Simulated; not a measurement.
Si started on a Ga site in wurtzite GaN, 96 atoms, charge +2

All numbers come from an electronic-structure code (PAW, plane waves, no spin–orbit coupling) at the single k point (¼, ¼, ¼) without its symmetry partners. The atoms were relaxed with PBEsol in a fixed cell; other functionals are single points on those atoms unless said otherwise. The valence top and gap of the host come from its small cell on a dense mesh, with the band extrema sought between the mesh points, lined up by the mean potential, PBEsol gap 1.87 eV, r²SCAN gap 2.35 eV. The charge correction uses an assumed dielectric constant of 9.5.

Cell: a = 9.548 Å, b = 11.025 Å, c = 10.371 Å, α = 90.00°, β = 90.00°, γ = 90.00°.

Nearest atoms after relaxation, from the placed atom (for vacancies from the middle of the vacant sites): N at 1.79 Å, N at 1.79 Å, N at 1.79 Å, N at 1.79 Å, Ga at 3.16 Å, Ga at 3.16 Å, Ga at 3.16 Å, Ga at 3.17 Å.

Chemical potentials μ are those of reference phases of the elements at zero temperature by the same functional (the usual solids, diamond for C, grey Sn, and the molecules H2, N2, O2, F2, Cl2, Br2 and S8).

```csv
functional,E(defect) − E(host) − Σ nμ + q·E_VBM (eV),monopole (eV),alignment (eV),formation energy at E_F = VBM (eV),moment (μB),"wall time, shared host"
PBEsol,-2.62,0.83,-0.20,-1.99,0.9,6.5 s on NVIDIA GB200 (relaxation)
r²SCAN,-2.71,0.83,-0.20,-2.08,1.0,6.8 s on NVIDIA GB200
```

r²SCAN one-electron levels near the gap (the ten most localised at most), from the host's valence top, not corrected for the charge's images:

```tsv
level (eV)	spin	filling	atoms sharing it	element of the atom with most weight
-0.23	up	1.00	58.0	spread
-0.21	down	1.00	57.4	spread
-0.17	up	0.99	59.7	spread
-0.07	down	0.01	57.4	spread
```

The charge may sit partly in a band of the host, at the cell's one k point and not at the band edge; then the formation energy is too high and the charge correction doesn't apply as it stands.

PBEsol tends to spread a hole over several anions where a hybrid would trap it on one, and single points on PBEsol atoms lack that distortion.

All elements are taken at their own reference at once; growth conditions shift these energies, within the limits that competing phases set.

One k point and a cell of this size can leave errors of several tenths of an eV in such numbers.
